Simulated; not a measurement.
Ge₂Sb₂S: competing structures

Level of theory: DFT PBE, scalar-relativistic, plane waves, PAW. Settings: cutoff 420 eV, Γ-centred meshes spaced at most about 0.3 Å⁻¹, and about 0.25 Å⁻¹ or finer for metals (2π included), Gaussian smearing. No spin polarisation.

Energies over the elements count from the elements' standard structures at the same level, with no fitted energy shifts.

These are static total energies at zero pressure. Larger cells and other orderings weren't all tried, so the list isn't exhaustive. No dispersion correction is applied, so the spacing and binding between layers, chains or molecules are poorly described (P6_3/mmc), and this can change margins and order among such cells. These runs have no spin–orbit coupling, which can matter for Sb. The zero gap of P-3m1 at 23.7 Å³/atom, Cmmm, P6_3/mmc may come from the functional, which often closes small gaps. The reference form of S is held partly by dispersion forces, which this level lacks.

Invented guesses were relaxed alike, and ends that match in structure were merged. ΔE counts from the first row. Coordination counts Ge or Sb atoms around S (for each partner element, those within 1.25 times its shortest distance or 1.15 times the sum of covalent radii, where it is the nearest in units of that sum or under 1.3; the shortest distance is added where it exceeds 1.18 times the sum of covalent radii). The ends were matched against large subsets of the Crystallography Open Database and the Materials Project, so a missing match doesn't prove that a structure is unreported.

| # | reached from | type and space group | atoms | Å³/atom | coordination | ΔE (meV/atom) | gap on mesh (eV) | in databases |
| --- | --- | --- | --- | --- | --- | --- | --- | --- |
| 1 | CaAl2Ge2 type (P-3m1) | P-3m1 (No. 164) | 5 | 23.7 | S 6 from 2.8 Å | 0 | 0.00 | no match |
| 2 | random cell | Cmmm (No. 65) | 5 | 24.5 | S 4 | 18 | 0.00 | no match |
| 3 | random cell | P-3m1 (No. 164) | 5 | 23.2 | S 6 | 40 | 0.00 | no match |
| 4 | Nb2B2Mo type (P4/mbm) | P4/mbm (No. 127) | 10 | 25.4 | S 4 | 123 | 0.00 | no match |
| 5 | TbP2Pd2 type (I4/mmm) | I4/mmm (No. 139) | 5 | 23.9 | S 8 from 3.4 Å | 150 | 0.00 | no match |
| 6 | Er2NiAs2 type (P6_3/mmc) | P6_3/mmc (No. 194) | 10 | 25.7 | S 3 | 210 | 0.00 | no match |
| 7 | random cell | P4/mmm (No. 123) | 5 | 31.7 | S 6 | 423 | 0.00 | no match |

The lowest: Space group P-3m1 (No. 164), trigonal, a = 3.951 Å, c = 8.768 Å. Ge has 3 S at 2.77 Å and 3 Sb at 2.89 Å; Sb has 3 Ge at 2.89 Å and 3 Sb at 3.10 Å; around S lie 6 Ge at 2.77 Å. Its energy over the elements is +0.14 eV/atom. The separate elements lie lower, so it is unstable against them. An observed structure of this formula, if there is one, may be missing.

```
Ge Sb S
1.0
     3.95059    0.00000    0.00000
    -1.97530    3.42131    0.00000
     0.00000    0.00000    8.76820
Ge Sb S
2 2 1
Direct
  0.33333 0.66667 0.17835
  0.66667 0.33333 0.82165
  0.33333 0.66667 0.61958
  0.66667 0.33333 0.38042
  0.00000 0.00000 0.00000
```

The second: Space group Cmmm (No. 65), orthorhombic, a = 6.418 Å, b = 11.765 Å, c = 3.242 Å. Ge has 2 S at 2.46 Å, 1 Ge at 2.73 Å and 2 Sb at 2.95 Å; Sb is surrounded by 2 Ge at 2.95 Å and 4 Sb at 3.21–3.24 Å; around S lie 4 Ge at 2.46 Å. Counting Ge or Sb atoms around S, the first has S 6 from 2.8 Å and the second has S 4. Cells relaxed within their symmetry can be saddle points.

```xyz
5
Lattice="3.2092 -5.8827 0.0000 3.2092 5.8827 0.0000 0.0000 0.0000 3.2421" Properties=species:S:1:pos:R:3 pbc="T T T"
Ge    5.0533    0.0000    0.0000
Ge    1.3652    0.0000    0.0000
Sb    1.6046    2.9414    0.0000
Sb    1.6046   -2.9414    0.0000
S     3.2092    0.0000    1.6210
```

Some structure types and database cells were kept out of the candidates from the start, so a known form may be missing.
